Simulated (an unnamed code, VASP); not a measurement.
# C62N: VASP beside the unnamed code

Aim: how closely do two programs agree when they are given the same cell, functional and k mesh? The cell is taken from a series of runs on this material, whose earlier steps may have relaxed, scaled, displaced or heated it; both programs get it as it stands.

Program: the unnamed code. Level of theory: plane waves, with VASP 6.6.1 beside it; PBE. Results are calculated unless marked as measured.

## (1) The structure

The cell holds 63 atoms: 62 C and 1 N. Its edges and angles: a = 7.143 Å, b = 7.143 Å, c = 7.143 Å, α = 90.0°, β = 90.0°, γ = 90.0°. It derives from C (C (Fd-3m)). Nearest the centre at fractional (0.500, 0.500, 0.500): C22 at 1.64 Å, C59 at 1.64 Å, C37 at 1.65 Å, N63 at 1.66 Å, C27 at 2.49 Å, C56 at 2.50 Å, C18 at 2.50 Å, C57 at 2.50 Å. The cell carries charge −1.

Coordinates:

```cif
data_structure
_symmetry_space_group_name_H-M 'P 1'
_symmetry_Int_Tables_number 1
_cell_length_a 7.1431
_cell_length_b 7.1431
_cell_length_c 7.1431
_cell_angle_alpha 90.000
_cell_angle_beta 90.000
_cell_angle_gamma 90.000
_cell_volume 364.47
loop_
_atom_site_label
_atom_site_type_symbol
_atom_site_fract_x
_atom_site_fract_y
_atom_site_fract_z
_atom_site_occupancy
C1 C 0.00050 0.99905 0.99992 1
C2 C 0.00134 0.24963 0.25080 1
C3 C 0.25109 0.99988 0.25080 1
C4 C 0.25058 0.24912 0.00096 1
C5 C 0.12578 0.12432 0.12564 1
C6 C 0.12759 0.37532 0.37685 1
C7 C 0.37678 0.12613 0.37685 1
C8 C 0.37612 0.37467 0.12574 1
C9 C 0.00066 0.99920 0.49981 1
C10 C 0.99947 0.24912 0.74984 1
C11 C 0.25058 0.99801 0.74984 1
C12 C 0.25074 0.24928 0.50480 1
C13 C 0.12429 0.12283 0.62523 1
C14 C 0.12429 0.37374 0.87613 1
C15 C 0.37520 0.12283 0.87613 1
C16 C 0.00066 0.49915 0.99977 1
C17 C 0.00078 0.74899 0.24998 1
C18 C 0.25323 0.50031 0.25193 1
C19 C 0.25109 0.74816 0.99909 1
C20 C 0.12541 0.62358 0.12429 1
C21 C 0.12541 0.87468 0.37539 1
C22 C 0.36991 0.63281 0.36616 1
C23 C 0.37658 0.87516 0.12381 1
C24 C 0.00056 0.49925 0.49972 1
C25 C 0.00134 0.74816 0.74934 1
C26 C 0.25074 0.49416 0.74969 1
C27 C 0.25323 0.74704 0.49866 1
C28 C 0.12759 0.62211 0.62365 1
C29 C 0.12578 0.87333 0.87464 1
C30 C 0.37678 0.62211 0.87283 1
C31 C 0.37612 0.87323 0.62430 1
C32 C 0.50061 0.99920 0.99977 1
C33 C 0.50177 0.25178 0.25193 1
C34 C 0.75045 0.99933 0.24998 1
C35 C 0.74962 0.24963 0.99909 1
C36 C 0.62504 0.12395 0.12429 1
C37 C 0.63426 0.36845 0.36616 1
C38 C 0.87614 0.12395 0.37539 1
C39 C 0.87661 0.37512 0.12381 1
C40 C 0.50071 0.99910 0.49972 1
C41 C 0.49562 0.24928 0.74969 1
C42 C 0.74962 0.99988 0.74934 1
C43 C 0.74850 0.25178 0.49866 1
C44 C 0.62357 0.12613 0.62365 1
C45 C 0.62357 0.37532 0.87283 1
C46 C 0.87479 0.12432 0.87464 1
C47 C 0.87468 0.37467 0.62430 1
C48 C 0.50071 0.49925 0.99986 1
C49 C 0.49981 0.74861 0.25036 1
C50 C 0.75006 0.49836 0.25036 1
C51 C 0.75045 0.74899 0.99964 1
C52 C 0.62555 0.62409 0.12514 1
C53 C 0.62555 0.87383 0.37487 1
C54 C 0.87529 0.62409 0.37487 1
C55 C 0.87556 0.87410 0.12486 1
C56 C 0.50177 0.74704 0.74719 1
C57 C 0.74850 0.50031 0.74719 1
C58 C 0.75006 0.74861 0.50061 1
C59 C 0.63426 0.63281 0.63051 1
C60 C 0.62504 0.87468 0.87501 1
C61 C 0.87614 0.62358 0.87501 1
C62 C 0.87661 0.87516 0.62385 1
N63 N 0.36638 0.36492 0.63404 1
```

## (2) the unnamed code: single point, PBE, pair 1

The unnamed code runs on its default PAW (the set named soft_2) files.

A single point takes one fixed geometry, so differences don't come from the geometry; what else differs is listed under the comparison.

Contents of input.yaml:

```yaml
crystal:
  checkpoint: "../qm1_M2.relax_smeared.run"
  host: checkpoint
total_charge: -1
basis:
  ecutwfc: 250
  xc_grid: 2
hamiltonian:
  xc: pbe
kpoints:
  mp_grid: { grid: [1, 1, 1] }
magnetization:
  spin_polarized: true
  initial_magnetization: 2
  spin_locking: { lock_magnetization: hard }
scf:
  occupations: { method: fermi_dirac, width: 0.01 }
  max_iter: 80
output:
  forces: true
  eigenvalues: true
  charged_corrections:
    epsilon: 5.85
    static_epsilon: 5.85
    defect_position: [0.5, 0.5, 0.5]
  eigenstates: { localisation: true }
  populations: true
  efg: {}
  band_densities: [{ bands: [v1, v1] }, { bands: [c1, c1] }]
  write_density: true
  write_potential: true
  volumetric_format: npy
checkpoint:
  read: "../qm1_M2.relax_smeared.run"
  write: "../qm1_M2.point.run"
  compress: false
  write_wavefunctions: false
  write_every: 100000
```

Started as:

```sh
$ dft run input.yaml --threads 4 --pin off --max-ram 7536MiB --backend cpu --events-out ev --progress --plain --runs-dir out
```

Log:

```text
Warning: the atoms were moved onto the symmetric positions of the space group found under crystal.symmetry.tolerance 1.0e-5 (fractional; no operation is sought that the atoms, as they stand in a round, miss by more than twice it, and no atom is moved by as much as it), and the run uses the moved positions. Before a round's move an operation carried an atom to 6.72e-5 Å from where it should land, the largest such dist [...]
[...]
atom  53  C  V_zz =    +0.176508   η = 0.3144   by run symmetry: allowed
            electrostatic potential = -418.231165 V   contact ρ = 866.278411 e/Å³   contact ρ_s (e/Å³): all electrons +0.039939, valence +0.050696
  atom  54  C  V_zz =    +0.176508   η = 0.3144   by run symmetry: allowed
            electrostatic potential = -418.231165 V   contact ρ = 866.278411 e/Å³   contact ρ_s (e/Å³): all electrons +0.039939, valence +0.050696
  atom  55  C  V_zz =    +0.176508   η = 0.3144   by run symmetry: allowed
            electrostatic potential = -418.231165 V   contact ρ = 866.278411 e/Å³   contact ρ_s (e/Å³): all electrons +0.039939, valence +0.050696
  atom  56  C  V_zz =    +0.054629   η = 0.0000   by run symmetry: allowed
            electrostatic potential = -418.026859 V   contact ρ = 866.330572 e/Å³   contact ρ_s (e/Å³): all electrons -0.014834, valence -0.012298
  atom  57  C  V_zz =    -0.690188   η = 0.5049   by run symmetry: allowed
            electrostatic potential = -418.271294 V   contact ρ = 866.264624 e/Å³   contact ρ_s (e/Å³): all electrons -0.088005, valence -0.088876
  atom  58  C  V_zz =    -0.690188   η = 0.5049   by run symmetry: allowed
            electrostatic potential = -418.271294 V   contact ρ = 866.264624 e/Å³   contact ρ_s (e/Å³): all electrons -0.088005, valence -0.088876
  atom  59  C  V_zz =    -0.749995   η = 0.4050   by run symmetry: allowed
            electrostatic potential = -418.392334 V   contact ρ = 866.226447 e/Å³   contact ρ_s (e/Å³): all electrons -0.097125, valence -0.107352
  atom  60  C  V_zz =    -1.961527   η = 0.0815   by run symmetry: allowed
            electrostatic potential = -419.741150 V   contact ρ = 866.792579 e/Å³   contact ρ_s (e/Å³): all electrons +1.376856, valence +1.712380
  atom  61  C  V_zz =    -0.265416   η = 0.2368   by run symmetry: allowed
            electrostatic potential = -418.139483 V   contact ρ = 866.443016 e/Å³   contact ρ_s (e/Å³): all electrons +0.178118, valence +0.204215
  atom  62  C  V_zz =    -0.265416   η = 0.2368   by run symmetry: allowed
            electrostatic potential = -418.139483 V   contact ρ = 866.443016 e/Å³   contact ρ_s (e/Å³): all electrons +0.178118, valence +0.204215
  atom  63  C  V_zz =    -0.295372   η = 0.9545   by run symmetry: allowed
            electrostatic potential = -418.134498 V   contact ρ = 866.357995 e/Å³   contact ρ_s (e/Å³): all electrons +0.189125, valence +0.209097
--- Charged-cell corrections in eV (Makov–Payne, q = -1.000 e, ε = 5.850) ---
  F (periodic)     = -15879.891718  (uncorrected; the corrections below are reported, never added to it)
  E_corr1          = +0.488858  (monopole, q²α_M/2εL)
  F Makov-Payne    = -15879.402860  (F + E_corr1; no measured alignment; for a localised charge, not one spread in a band: unchecked)
  no potential alignment in this run, which stands beside a crystal: run the host's input off dft write-host-input, and read the two finished runs by dft place-levels (neither reads a slab, a wire or a sheet, whose cell leaves a vacuum)
--- Band table (eV) ---
  k-point 0 ↑: bands = ["-8.6382", "-7.0132", "-6.3462", "-6.3462", "-6.2454", "-6.2454", "-5.9723", "-4.9943", "-4.1968", "-4.1968", "-4.1760", "-4.1760", "-4.1070", "-4.1070", "-4.0757", "-4.0215", "-3.9525", "-3.9525", "-3.4557", "-3.0568", "-2.7770", "-2.7770", "-2.1967", "-0.4057", "-0.4057", "-0.3944", "-0.3543", "-0.1882", "0.1058", "0.1058", "0.2023", "0.2023", "0.2754", "0.5106", "0.7480", "0.7480", "0.8897" [...]
  k-point 0 ↓: bands = ["-8.6149", "-6.9997", "-6.3272", "-6.3272", "-6.2062", "-6.2062", "-5.9365", "-4.9787", "-4.1772", "-4.1772", "-4.1615", "-4.1615", "-4.0607", "-4.0607", "-4.0510", "-4.0095", "-3.9009", "-3.9009", "-3.4128", "-3.0394", "-2.7247", "-2.7247", "-2.0614", "-0.3886", "-0.3886", "-0.3760", "-0.3319", "-0.1240", "0.1222", "0.1222", "0.2362", "0.2362", "0.2992", "0.5416", "0.7606", "0.7606", "0.9153" [...]
--- Löwdin populations: 63 sites ---
  site symbol       q [e]    m [muB]
     0      C      3.9988     0.0012
     1      C      3.9985    -0.0017
     2      C      3.9985    -0.0017
     3      C      4.0002    -0.0014
     4      C      3.9954     0.0027
     5      C      3.9938     0.0089
     6      C      3.9938     0.0089
     7      C      3.9912     0.0137
     8      C      4.0013     0.0119
     9      C      4.0002    -0.0014
    10      C      4.0002    -0.0014
    11      C      3.8957    -0.0012
    12      C      4.0064     0.0049
    13      C      4.0064     0.0049
    14      C      4.0064     0.0049
    15      N      5.2234     0.0020
    16      C      4.0013     0.0119
    17      C      3.9992    -0.0032
    18      C      3.9852    -0.0145
    19      C      3.9985    -0.0017
    20      C      3.9995     0.0349
    21      C      3.9995     0.0349
    22      C      4.1317     0.5542
    23      C      3.9977     0.0322
[...]
55      C      3.9960     0.0017
    56      C      3.9852    -0.0145
    57      C      3.9852    -0.0145
    58      C      3.9840    -0.0207
    59      C      4.1317     0.5542
    60      C      3.9995     0.0349
    61      C      3.9995     0.0349
    62      C      3.9977     0.0322
  spilling = 0.003794 (of n_electrons = 254.000000)
--- Band densities, each state counted as filled ---
  window                                       electrons  max residual (eV)  cut levels
  bands: [v1, v1]                    1.000000 + 1.000000             9.8e-5           2
  bands: [c1, c1]                    1.000000 + 1.000000             9.8e-5           2
```

The job ended after 6.5 s (4 threads of AMD EPYC 7R43 (Zen 3), shared host; peak memory 0.62 GiB).

## (3) VASP: single point, PBE, pair 1

The same cell, functional, mesh and smearing now go to VASP, with its own data sets.

Lines of VASP's logs that name or quote its potential files are left out.

Contents of INCAR:

```
SYSTEM = C62N
PREC = Accurate
ENCUT = 520
EDIFF = 1E-06
NELM = 200
ISMEAR = -1
SIGMA = 0.01
LREAL = Auto
ALGO = Normal
GGA = PE
NELECT = 254
NBANDS = 176
ISPIN = 2
MAGMOM = 0 -0 -0 -0 0 0.01 0.01 0.01 0.01 -0 -0 0 0 0 0 0.01 -0 -0 -0 0.02 0.02 0.25 0.02 -0 -0 0 -0 0.01 0 0.01 0.01 0.01 -0 -0 -0 0.02 0.25 0.02 0.02 -0 0 -0 -0 0.01 0.01 0 0.01 -0 -0.01 -0.01 -0 0.01 0.01 0.01 0 -0 -0 -0.01 0.25 0.02 0.02 0.02 0
LORBIT = 11
LWAVE = .FALSE.
LCHARG = .FALSE.
ISIF = 2
NUPDOWN = 2
LASPH = .TRUE.
GGA_COMPAT = .FALSE.
NCORE = 2
```

Contents of POSCAR:

```
C62N
1.0
    7.1431247189      0.0000000000      0.0000000000
    0.0000000000      7.1431247189      0.0000000000
    0.0000000000      0.0000000000      7.1431247189
C N
62 1
Direct
    0.0005032409      0.9990460390      0.9999200267
    0.0013355378      0.2496308169      0.2508045101
    0.2510880189      0.9998783359      0.2508045101
    0.2505798692      0.2491226672      0.0009551630
    0.1257808459      0.1243236440      0.1256373638
    0.1275904946      0.3753210007      0.3768524748
    0.3767782027      0.1261332927      0.3768524748
    0.3761230921      0.3746658902      0.1257405041
    0.0006562296      0.9991990276      0.4998131662
    0.9994681046      0.2491226672      0.7498433984
    0.2505798692      0.9980109027      0.7498433984
    0.2507369474      0.2492797455      0.5048043963
    0.1242885936      0.1228313916      0.6252263230
    0.1242885936      0.3737397427      0.8761346740
    0.3751969446      0.1228313916      0.8761346740
    0.0006562296      0.4991528995      0.9997670380
    0.0007822314      0.7489907029      0.2499753628
    0.2532340936      0.5003084637      0.2519260550
    0.2510880189      0.7481615556      0.9990877298
    0.1254121189      0.6235783406      0.1242854497
    0.1254121189      0.8746806160      0.3753877251
    0.3699099095      0.6328063400      0.3661597257
    0.3765768869      0.8751570033      0.1238090624
    0.0005615031      0.4992507648      0.4997153009
    0.0013355378      0.7481615556      0.7493352488
    0.2507369474      0.4941616694      0.7496863202
    0.2532340936      0.7470400106      0.4986576020
    0.1275904946      0.6221135909      0.6236450650
    0.1257808459      0.8733287019      0.8746424217
    0.3767782027      0.6221135909      0.8728327730
    0.3761230921      0.8732255616      0.6243001755
    0.5006101014      0.9991990276      0.9997670380
    0.5017656657      0.2517768917      0.2519260550
    0.7504479048      0.9993250295      0.2499753628
    0.7496187575      0.2496308169      0.9990877298
    0.6250355425      0.1239549170      0.1242854497
    0.6342635419      0.3684527076      0.3661597257
    0.8761378179      0.1239549170      0.3753877251
    0.8766142052      0.3751196850      0.1238090624
    0.5007079667      0.9991043012      0.4997153009
    0.4956188713      0.2492797455      0.7496863202
    0.7496187575      0.9998783359      0.7493352488
    0.7484972126      0.2517768917      0.4986576020
    0.6235707928      0.1261332927      0.6236450650
    0.6235707928      0.3753210007      0.8728327730
    0.8747859038      0.1243236440      0.8746424217
    0.8746827635      0.3746658902      0.6243001755
    0.5007079667      0.4992507648      0.9998617645
    0.4998132092      0.7486071739      0.2503588918
    0.7500643758      0.4983560073      0.2503588918
    0.7504479048      0.7489907029      0.9996410362
    0.6255514524      0.6240942505      0.1251362367
    0.6255514524      0.8738298290      0.3748718152
    0.8752870309      0.6240942505      0.3748718152
    0.8755605921      0.8741033902      0.1248626755
    0.5017656657      0.7470400106      0.7471891740
    0.7484972126      0.5003084637      0.7471891740
    0.7500643758      0.7486071739      0.5006100584
    0.6342635419      0.6328063400      0.6305133581
    0.6250355425      0.8746806160      0.8750111487
    0.8761378179      0.6235783406      0.8750111487
    0.8766142052      0.8751570033      0.6238463807
    0.3663816194      0.3649244175      0.6340416482
```

Contents of KPOINTS:

```
Automatic mesh
0
Gamma
1 1 1
0 0 0
```

PAW data sets: C and N (PBE family, release 64).

Started as:

```sh
$ mpirun -np 8 vasp_gam
```

Log:

```text
[banner, memory and clock lines left out]
running    8 mpi-ranks, on    1 nodes
[...]
LDA part: xc-table for (Slater+PW92), standard interpolation
 POSCAR, INCAR and KPOINTS ok, starting setup
[...]
entering main loop
       N       E                     dE             d eps       ncg     rms          rms(c)
DAV:   1     0.189423162322E+04    0.18942E+04   -0.15450E+05   704   0.150E+03
DAV:   2    -0.391134703340E+03   -0.22854E+04   -0.21139E+04   944   0.345E+02
DAV:   3    -0.567243366575E+03   -0.17611E+03   -0.17343E+03   880   0.916E+01
DAV:   4    -0.571382265380E+03   -0.41389E+01   -0.41173E+01   872   0.151E+01
DAV:   5    -0.571480746016E+03   -0.98481E-01   -0.98294E-01   872   0.220E+00BRMIX: very serious problems
 the old and the new charge density differ
 old charge density:   253.00000 new  254.00000
    0.320E+01
DAV:   6    -0.555211367589E+03    0.16269E+02   -0.14134E+01   824   0.867E+00    0.188E+01
DAV:   7    -0.549927922279E+03    0.52834E+01   -0.14143E+01   824   0.848E+00    0.542E+00
DAV:   8    -0.550079348925E+03   -0.15143E+00   -0.67772E-01   872   0.210E+00    0.284E+00
DAV:   9    -0.550084314634E+03   -0.49657E-02   -0.86680E-02   880   0.946E-01    0.882E-01
[...]
DAV:  14    -0.550084620686E+03   -0.31735E-04   -0.22995E-05   840   0.140E-02    0.129E-02
DAV:  15    -0.550084629574E+03   -0.88881E-05   -0.88724E-06   832   0.911E-03    0.511E-03
DAV:  16    -0.550084630311E+03   -0.73735E-06   -0.17258E-06   544   0.382E-03
   1 F= -.55008463E+03 E0= -.55008463E+03  d E =-.170541E-11  mag=     2.0000
```

OUTCAR, selected parts (step 3):

```text
  FREE ENERGIE OF THE ION-ELECTRON SYSTEM (eV)
  ---------------------------------------------------
  free  energy   TOTEN  =      -550.0846303115 eV

  energy  without entropy=     -550.0846303115  energy(sigma->0) =     -550.08463031

 magnetization (x)
# of ion       s       p       d       tot
------------------------------------------
    1       -0.000   0.001   0.000   0.001
    2       -0.000  -0.001   0.000  -0.002
    3       -0.000  -0.001   0.000  -0.002
    4       -0.000  -0.001   0.000  -0.001
    5        0.000   0.002   0.000   0.002
    6        0.001   0.006   0.000   0.007
    7        0.001   0.006   0.000   0.007
    8        0.000   0.010   0.000   0.011
    9       -0.000   0.011   0.000   0.011
   10       -0.000  -0.001   0.000  -0.001
   11       -0.000  -0.001   0.000  -0.001
   12       -0.000   0.000   0.000   0.000
   13        0.000   0.004   0.000   0.004
[...]
--------------------------------------------------
tot          0.141   1.147   0.000   1.288

[... 1 further part left out ...]
```

The run ends at a pressure of 8.87 GPa, with forces up to 0.91 eV/Å.

## (4) Side by side

Known differences besides the potentials themselves: VASP starts from the moments at which the unnamed code ended; the cutoff is 250 eV in the unnamed code and 520 eV in VASP (PREC = Accurate, projectors in real space); site moments are counted in spheres of each program's own size. Total energies have different zeros and are not compared.

The two programs side by side:

| quantity | unnamed code | VASP | difference |
| --- | --- | --- | --- |
| total moment, fixed by the input (μB) | 2.00 | 2.00 | 0.00 |
| moment on C22 (μB) | 0.25 | 0.33 | -0.08 |
| moment on C37 (μB) | 0.25 | 0.33 | -0.08 |
| moment on C59 (μB) | 0.25 | 0.33 | -0.08 |

Forces on 7 of the 63 atoms, those with the largest forces and the largest differences (eV/Å; atoms numbered as in POSCAR):

| atom | unnamed code x, y, z | VASP x, y, z |
| --- | --- | --- |
| C12 | 0.000, 0.000, -0.001 | 0.148, 0.148, 0.226 |
| C22 | 0.000, 0.000, 0.000 | -0.265, 0.308, -0.308 |
| C26 | 0.000, 0.001, 0.000 | 0.148, -0.226, -0.148 |
| C37 | 0.000, 0.000, 0.000 | 0.308, -0.265, -0.308 |
| C41 | 0.001, 0.000, 0.000 | -0.226, 0.148, -0.148 |
| C59 | 0.000, 0.000, 0.000 | 0.308, 0.308, 0.265 |
| N63 | -0.001, -0.001, 0.001 | -0.526, -0.526, 0.526 |

The forces differ by 105 meV/Å r.m.s., where the r.m.s. force is 0.000 eV/Å in the unnamed code and 0.105 eV/Å in VASP: the atoms lie near their places of rest in the unnamed code, so a percentage would say little (all taken over all components). The cell carries a charge of -1 e against a uniform background, so its pressure also hangs on how the neutralising background is counted, and in a defect's cell a gap may be the spacing between its levels.

## (5) the unnamed code: single point, PBE, pair 2

With cell and atoms fixed, the geometry can't cause a difference; cores, projectors, grids and the points listed under the comparison can.

The cell is taken from a series of runs on this material, whose earlier steps may have relaxed, scaled, displaced or heated it; both programs get it as it stands.

input.yaml, the sections that differ from step 2:

```yaml
output:
  forces: true
  eigenvalues: true
  charged_corrections: { defect_position: [0.5, 0.5, 0.5] }
checkpoint:
  read: "../qm1_M2.relax_smeared.run"
  write: "../qm1_M2.point_neutral.run"
  compress: false
  write_wavefunctions: false
  write_every: 100000
magnetization:
  spin_polarized: true
  initial_magnetization: 1
  spin_locking: { lock_magnetization: hard }
# crystal, basis, hamiltonian, kpoints, scf: as in step 2
# total_charge: removed
```

Started as:

```sh
$ dft run input.yaml --threads 4 --pin off --max-ram 7536MiB --backend cpu --events-out ev --progress --plain --runs-dir out
```

Log:

```text
[...]
Free energy (F): -15894.611500 eV
[...]
Internal energy: -15894.597638 eV  (E = F + TS)
E sigma→0 (E₀):  -15894.604569 eV
Entropy (-TS):   -0.013863 eV (-0.220 meV/atom)
Fermi energy:    14.569361 (↑ 14.569361, ↓ 14.543077) eV
[...]
--- Forces (eV/Å), atoms counted from 1 ---
  atom   1  C     -0.02389291    -0.02389291     0.02389291
  atom   2  C     -0.00445647     0.00767364    -0.00182716
  atom   3  C      0.00767364    -0.00445647    -0.00182716
  atom   4  C     -0.04213427    -0.04213427     0.04186140
  atom   5  C      0.00920266     0.00920266    -0.05448494
  atom   6  C     -0.04388850     0.02421030     0.04722681
  atom   7  C      0.02421030    -0.04388850     0.04722681
  atom   8  C      0.04829491     0.04829491    -0.14698837
[...]
atom  60  C      0.29885201     0.29885201    -0.11496074
  atom  61  C      0.44231451     0.03850631    -0.05770842
  atom  62  C      0.03850631     0.44231451    -0.05770842
  atom  63  C      0.03302868     0.03302868     0.27454501
  max |Σ_I F_I| component: 5.60e-6 eV/Å
--- Band table (eV) ---
[...]
```

Wall time 3.7 s (4 threads of AMD EPYC 7R43 (Zen 3), shared host); peak memory 0.53 GiB.

(Part 1 of 2 ends here.)

[Lines on the potential files, build, host, timing and source positions are cut from VASP's logs without a mark.]

[Logs are printed without paths, hosts, clocks, repeated set-up lines and the standing remarks that a program may print on its own settings, such as how far it seeks lower states.]

[Hosts, paths, dates, database ids (printed as entryN), source tags and the programs' standing remarks are cut or masked in the printed files.]

[VASP runs that did not converge can be left out without a line of their own.]
